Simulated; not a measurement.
All numbers below come from DFT PBE, scalar-relativistic, plane waves, PAW. Cutoff 420 eV, Γ-centred meshes of about 0.25 Å⁻¹ or finer for metals and 0.3 Å⁻¹ for insulators (2π included), Gaussian smearing. No spin polarisation.

All energies are static (0 K, no zero-point motion).

Compare these two cells of La2Ta2O, each relaxed at this level.

A.

```
CELL_PARAMETERS angstrom
3.46211 0.00000 0.00000
-1.73105 2.99828 0.00000
0.00000 0.00000 32.10139
ATOMIC_POSITIONS crystal
La 0.66667 0.33333 0.95073
La 0.33333 0.66667 0.83738
La 0.33333 0.66667 0.04927
La 0.66667 0.33333 0.16262
La 0.00000 0.00000 0.73503
La 0.00000 0.00000 0.26497
Ta 0.00000 0.00000 0.40474
Ta 0.66667 0.33333 0.46838
Ta 0.33333 0.66667 0.34408
Ta 0.00000 0.00000 0.59526
Ta 0.33333 0.66667 0.53161
Ta 0.66667 0.33333 0.65592
O 0.33333 0.66667 0.90858
O 0.66667 0.33333 0.09142
O 0.00000 0.00000 0.00000
```

B.

```
CELL_PARAMETERS angstrom
3.53668 0.00000 0.00000
-1.76834 3.06285 0.00000
0.00000 0.00000 10.17456
ATOMIC_POSITIONS crystal
La 0.33333 0.66667 0.15394
La 0.66667 0.33333 0.84606
Ta 0.66667 0.33333 0.41359
Ta 0.33333 0.66667 0.58641
O 0.00000 0.00000 0.00000
```

Question: Which is lower in energy, and by how much?

Answer: A is lower, by 148 meV/atom. A has space group P-3m1 (No. 164), 22.2 Å³/atom and no gap on its mesh; B has space group P-3m1 (No. 164), 22.0 Å³/atom and no gap. Counting La or Ta atoms around O (for each partner element, those within 1.25 times its shortest distance or 1.15 times the sum of covalent radii, where it is the nearest in units of that sum or under 1.3; a slash parts the counts of unlike sites), A has O 4/6 and B has O 6. In A, around La on its first site lie 6 O at 2.41–2.55 Å, 6 La at 3.46 Å, 3 La at 3.74 Å and 3 La at 4.15 Å; around Ta on its first site lie 6 Ta at 2.79–2.86 Å and 6 Ta at 3.46 Å; around O on a site of symmetry 3m lie 4 La at 2.29–2.41 Å; 5 more sites not described. In B, La has 3 O at 2.57 Å, 3 Ta at 3.34 Å and 9 La at 3.54–3.74 Å; Ta is surrounded by 3 Ta at 2.69 Å, 3 La at 3.34 Å and 6 Ta at 3.54 Å; around O lie 6 La at 2.57 Å. Both come from trial cells of a structure search, whose lowest cell (P4/nmm, 25.8 Å³/atom) lies 110 meV/atom below the lower of the two.

These runs have no spin–orbit coupling, which can matter for Ta. Trial moments fell under 0.15 μB along the way in P-3m1; another start might hold them. Cells relaxed within their symmetry can be saddle points. Some types were kept out of the candidates beforehand, so the set may lack a known form.

Wall-clock times with 5 to 15 atoms in the input, where recorded: PBE single point (4 runs), 13 to 73 s each; PBE cell relaxation (3 runs), 97 s to 4.9 min each. They ran on one thread of Intel Xeon Platinum 8259CL (Skylake/Cascade Lake). Launch command: `dft run input.yaml --threads 1 --pin off --max-ram 2560MiB --backend cpu --events-out ev --progress --plain --runs-dir out`. This isn't a like-for-like benchmark. The hosts were shared with other jobs. The program was a development build.
